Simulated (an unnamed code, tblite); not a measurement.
BiP: GFN2-xTB, run from Python

These are simulated results from tblite 0.8.0, not measurements. The cell was built from a prototype and was relaxed with r2SCAN in plane waves (unnamed code). It may be hypothetical. It is a single sheet, repeated along a and b, with vacuum along c. All runs are without spin polarisation.

The sheet's in-plane cell has a = 3.852 Å, b = 3.852 Å (γ = 120.0°), and its outermost atoms lie 1.46 Å apart along the normal. P is surrounded by 3 Bi at 2.66 Å; Bi is surrounded by 3 P at 2.66 Å.

tblite solves periodic systems at the zone centre alone, so the script builds a cluster of 3×3×1 conventional cells (18 atoms), which folds in a coarse mesh of k points.

run.py reads:

```python
import json
from ase import Atoms
from ase.build import make_supercell
from ase.units import Bohr, GPa, Hartree
from tblite.interface import Calculator

atoms = Atoms(['P', 'Bi'],
              cell=[[3.852269, -0.0, 0.0], [-1.926135, 3.336163, -0.0], [0.0, 0.0, 26.585661]],
              scaled_positions=[[0.333333, 0.666667, 0.318428], [0.666667, 0.333333, 0.373405]],
              pbc=True)
cluster = make_supercell(atoms, [[3, 0, 0], [0, 3, 0], [0, 0, 1]])
calc = Calculator('GFN2-xTB', cluster.numbers, cluster.positions / Bohr, lattice=cluster.cell[:] / Bohr, periodic=cluster.pbc)
calc.set('temperature', 0.02 / Hartree)
calc.set('max-iter', 150)
res = calc.singlepoint()
levels = res.get('orbital-energies') * Hartree
nv = round(res.get('orbital-occupations').sum() / 2)
cells = len(cluster) // len(atoms)
out = {'energy_per_cell': res.get('energy') * Hartree / cells, 'homo': levels[nv - 1], 'lumo': levels[nv],
       'stress': (-res.get('virial') * Hartree / cluster.get_volume() / GPa).tolist(), 'charges': res.get('charges')[:len(atoms)].tolist(), 'electrons': 2 * nv / cells}
json.dump(out, open('results.json', 'w'))
for key, value in out.items():
    print(key, value)
```

Command: `python run.py`.

Output:

```
------------------------------------------------------------
  cycle        total energy    energy error   density error
------------------------------------------------------------
      1     -41.48047131760  -4.1519118E+01   4.3824782E-01
      2     -39.14161976672   2.3388516E+00   6.7269396E-01
      3     -44.28205019112  -5.1404304E+00   2.3616011E-01
      4     -44.45503166497  -1.7298147E-01   8.0343626E-02
      5     -44.47809703838  -2.3065373E-02   1.4412027E-02
      6     -44.47828106858  -1.8403020E-04   8.8141288E-03
      7     -44.47860693557  -3.2586699E-04   3.7479864E-03
      8     -44.47875241538  -1.4547981E-04   8.1833674E-04
      9     -44.47875337444  -9.5905801E-07   5.1748237E-04
     10     -44.47875616670  -2.7922572E-06   1.0453087E-04
     11     -44.47875623373  -6.7034890E-08   6.8778161E-06
------------------------------------------------------------

energy_per_cell -134.4809561955399
homo -8.894981831317267
lumo -6.17175796753425
stress [[-0.10470154680381691, 1.4210879551339665e-05, -2.342808979868494e-05], [1.4210879551334571e-05, -0.10468755017891555, 1.283300201558614e-05], [-2.3428089798658266e-05, 1.283300201557889e-05, -0.5008005249634255]]
charges [-0.2797659146800856, 0.2797646099688902]
electrons 10.0
```

The cycle table is in hartree for the whole cluster, and the lines after it are in eV (the energy for one cell). The printed stress is in GPa and positive in compression, and the pressure is its mean diagonal, here averaged over the vacuum too.

GFN2-xTB gives a gap of 2.72 eV. On the same cell, plane-wave PBE (unnamed code, 12×12×1 k points and the special points) gives a gap of 1.51 eV and r2SCAN a gap of 1.85 eV; on shared hosts these took about 23 and 64 core-seconds on the 2-atom cell. Spin-orbit coupling, left out in all these runs, can cut or reorder the gap by tenths of an eV, up to about 1 eV with Pb or Bi. xTB was fitted to molecules, so gaps, charges and pressures of solids can be far off, and the gap also depends on the size of the cluster.

xTB was fitted mostly to molecules, and a small cluster samples few k points, so gaps, pressures and kinks along a curve can be far from a solid's.

Spin-orbit coupling is left out; in compounds of Pb, Bi, Tl or Hg it can lower a gap by up to about 1 eV, split its edges or invert the bands.
